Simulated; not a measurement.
5 guesses for Zn3CdS4 and where they end

Level of theory: DFT PBE, scalar-relativistic, plane waves, PAW. All cells share a 420 eV cutoff and Γ-centred k meshes spaced about 0.3 Å⁻¹ or finer (0.25 for metals, 2π included). No spin polarisation in the final relaxations.

Each guess was relaxed in cell and atoms at zero pressure, within the symmetry of its start. Temperature and zero-point effects are left out. Coordination counts S atoms around Cd and Zn (those within 1.25 times the shortest such distance or 1.15 times the sum of covalent radii, 1.27 where that leaves under three).

```tsv
guess	made from	start group	V start (Å³/atom)	end group	V end (Å³/atom)	coordination at the end	gap on mesh (eV)	E over the lowest end (meV/atom)
1	a cell proposed by chemical analogy	P-43m	20.2	?	?	?	?	?
2	a cell proposed by chemical analogy	I-42m	20.2	I-42m	21.5	Zn 4, Cd 4	1.68	1
3	a cell proposed by chemical analogy	Pmn2_1	20.2	Pmn2_1	21.5	Zn 4, Cd 4	1.74	0
4	a cell proposed by chemical analogy	P-4m2	20.2	P-4m2	21.5	Zn 4, Cd 4	1.63	4
5	a cell proposed by chemical analogy	P3m1	20.2	P3m1	21.6	Zn 4, Cd 4	1.52	16
```

Guess 1 as it starts:

Space group P-43m (No. 215). a = 5.450 Å, b = 5.450 Å, c = 5.450 Å, α = 90.00°, β = 90.00°, γ = 90.00°
```
atom  site  symmetry       x       y       z
  Zn    3c     -42.m  0.5000  0.0000  0.5000
  Cd    1a      -43m  0.0000  0.0000  0.0000
   S    4e       .3m  0.7350  0.2650  0.7350
```

Q: Fill in the missing row: what does this guess relax into, and where does it rank?

A: It ends in Zn and Cd ordered on zinc blende sites, space group P-43m (No. 215), with a = 5.564 Å, 21.5 Å³/atom and a gap of 1.68 eV; its coordination is Zn 4, Cd 4. It lies 7 meV/atom over the lowest end, above guess 4 and below guess 5. Counting S atoms around Cd and Zn, this end and the lowest (guess 3) both have Zn 4, Cd 4.

```
Zn Cd S
1.0
     5.56392    0.00000    0.00000
     0.00000    5.56392    0.00000
     0.00000    0.00000    5.56392
Zn Cd S
3 1 4
Direct
  0.50000 0.00000 0.50000
  0.50000 0.50000 0.00000
  0.00000 0.50000 0.50000
  0.00000 0.00000 0.00000
  0.73783 0.26217 0.73783
  0.26217 0.26217 0.26217
  0.73783 0.73783 0.26217
  0.26217 0.73783 0.73783
```

Energies over the elements count from the elements' standard structures at the same level, with no fitted energy shifts.

Q: Is the lowest end bound against the elements?

A: Yes: its formation energy is −0.773 eV/atom. A negative formation energy is needed for stability but isn't enough: competing phases decide.

Kohn–Sham gaps at this level usually fall short of measured ones. The reference form of S is held partly by dispersion forces, which this level lacks. With atoms moved at random, Pmn2_1, I-42m and P-4m2 came back. Without a clear test, and held by symmetry: P-43m and P3m1. A lower structure may well exist outside this small set. Some structure types and database cells were kept out of the candidates from the start, so a known form may be missing.

Timing: 10 of the runs behind this (PBE cell relaxation; inputs of 8 to 16 atoms) took 10 s to 6.3 min of wall time each (median 49 s), on one thread of Intel Xeon Platinum 8259CL (Skylake/Cascade Lake). Launch command: `dft run input.yaml --threads 1 --pin off --max-ram 2560MiB --backend cpu --events-out ev --progress --plain --runs-dir out`. The hosts were shared with other jobs. The program was a development build.
